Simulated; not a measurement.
Method: DFT PBE, scalar-relativistic, plane waves, PAW. The screen uses 420 eV, coarse Γ-centred meshes (up to 0.6 Å⁻¹ on the start cell), Gaussian smearing of 0.2 eV, tolerances of 0.08 eV/Å and 0.8 GPa and 16 steps at most, with the symmetry of each start kept. Magnetic atoms start with parallel moments. Energies are free energies per atom, good to about 0.1 eV/atom between metallic cells, end volumes are rough, and groups of ends are read at 0.1 Å.

Two trial cells of Hf3TiO3, not yet relaxed:

A.

```yaml
crystal:
  lattice:
    - [5.19231, 0.00000, 0.00000]
    - [-2.59615, 4.49667, 0.00000]
    - [0.00000, 0.00000, 4.29735]
  atoms:
    - { symbol: Hf, position: [0.46159, 0.53841, 0.50000] }
    - { symbol: Hf, position: [0.46159, 0.92318, 0.50000] }
    - { symbol: Hf, position: [0.07682, 0.53841, 0.50000] }
    - { symbol: Ti, position: [0.00000, 0.00000, 0.50000] }
    - { symbol: O, position: [0.81881, 0.18119, 0.50000] }
    - { symbol: O, position: [0.81881, 0.63761, 0.50000] }
    - { symbol: O, position: [0.36239, 0.18119, 0.50000] }
```

B.

```yaml
crystal:
  lattice:
    - [4.60000, 0.00000, 0.00000]
    - [0.00000, 4.60000, 0.00000]
    - [0.00000, 0.00000, 4.54000]
  atoms:
    - { symbol: Hf, position: [0.00000, 0.50000, 0.50000] }
    - { symbol: Hf, position: [0.50000, 0.50000, 0.00000] }
    - { symbol: Hf, position: [0.50000, 0.00000, 0.50000] }
    - { symbol: Ti, position: [0.00000, 0.00000, 0.00000] }
    - { symbol: O, position: [0.00000, 0.50000, 0.00000] }
    - { symbol: O, position: [0.50000, 0.50000, 0.50000] }
    - { symbol: O, position: [0.50000, 0.00000, 0.00000] }
```

Problem. Which is lower as given, and which after relaxing?

Solution. As given, B is lower by 5.52 eV/atom. Relaxed, B is lower by 0.30 eV/atom, so the order holds. A goes from P-6m2 at 14.3 Å³/atom to P-6m2 at 17.9 Å³/atom and gains 5.26 eV/atom. B goes from P4/mmm at 13.7 Å³/atom to P4/mmm at 12.9 Å³/atom and gains 0.03 eV/atom. The closest pair in A goes from Ti–O at 1.63 Å to Ti–O at 1.92 Å. The closest pair in B goes from Hf–O at 2.27 Å to Hf–O and Ti–O at 2.24 Å. At the end: counting O atoms around Hf and Ti (those within 1.25 times the shortest such distance or 1.15 times the sum of covalent radii; a slash parts the counts of unlike sites), A has Hf 2, Ti 3 and B has Hf 4/6, Ti 4.

These runs have no spin–orbit coupling, which can matter for Hf. The starting moments died out in these cells; another start or a finer mesh might hold them.

Run times: of two of the runs behind this (PBE cell relaxation; inputs of 7 atoms), the shorter took 2.9 min of wall time and the longer 13 min, on one thread of Intel Xeon at 2.5 GHz (Skylake/Cascade Lake). Launch command: `dft run input.yaml --threads 1 --pin off --max-ram 2560MiB --backend cpu --events-out ev --progress --plain --runs-dir out`. The hosts were shared, so the times are rough. The program was a development build.
